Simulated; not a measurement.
All cells: G0W0@PBE, full frequency by contour deformation, all-electron datasets in plane waves (scalar-relativistic, Gaussian nuclei); response cutoff 200 eV, empty bands to 200 eV, primitive cells on a 4×4×4 mesh, no spin-orbit coupling. Band edges are those of the mesh. The mesh is coarse, the sums aren't at the basis limit and many cells are compressed or hypothetical, so the values aren't those of the ambient crystals.

(1) Order these cells by the electronic dielectric constant on this mesh, smallest first.
A.
```xyz
3
Lattice="0.0000 2.4250 2.4250 2.4250 0.0000 2.4250 2.4250 2.4250 0.0000" Properties=species:S:1:pos:R:3 pbc="T T T"
Os    0.0000    0.0000    0.0000
O     1.2125    1.2125    1.2125
O     3.6375    3.6375    3.6375
```
B.
```
O Rb
1.0
     0.00000    3.03300    3.03300
     3.03300    0.00000    3.03300
     3.03300    3.03300    0.00000
O Rb
1 2
Cartesian
  0.0000 0.0000 0.0000
  1.5165 1.5165 1.5165
  4.5495 4.5495 4.5495
```
C.
```cif
data_structure
_symmetry_space_group_name_H-M 'P 1'
_symmetry_Int_Tables_number 1
_cell_length_a 3.2958
_cell_length_b 3.2958
_cell_length_c 3.2958
_cell_angle_alpha 60.000
_cell_angle_beta 60.000
_cell_angle_gamma 60.000
_cell_volume 25.31
loop_
_atom_site_label
_atom_site_type_symbol
_atom_site_fract_x
_atom_site_fract_y
_atom_site_fract_z
_atom_site_occupancy
Ti1 Ti 0.00000 0.00000 0.00000 1
O1 O 0.25000 0.25000 0.25000 1
O2 O 0.75000 0.75000 0.75000 1
```
D.
```
CELL_PARAMETERS angstrom
0.00000 2.01300 2.01300
2.01300 0.00000 2.01300
2.01300 2.01300 0.00000
ATOMIC_POSITIONS crystal
Li 0.00000 0.00000 0.00000
F 0.50000 0.50000 0.50000
```
E.
```
Ca S
1.0
     0.00000    2.74543    2.74543
     2.74543    0.00000    2.74543
     2.74543    2.74543    0.00000
Ca S
1 1
Cartesian
  0.0000 0.0000 0.0000
  2.7454 2.7454 2.7454
```

## Answers

(1) D (2.0), B (3.8), E (5.5), C (9.7), A (14.3).

Model cells at fixed atoms, which needn't be the relaxed known crystals. OsO2: open d or f shells are treated without spin polarisation, so the state needn't be the lowest. Coarse meshes can put the dielectric constant off by a tenth and more.
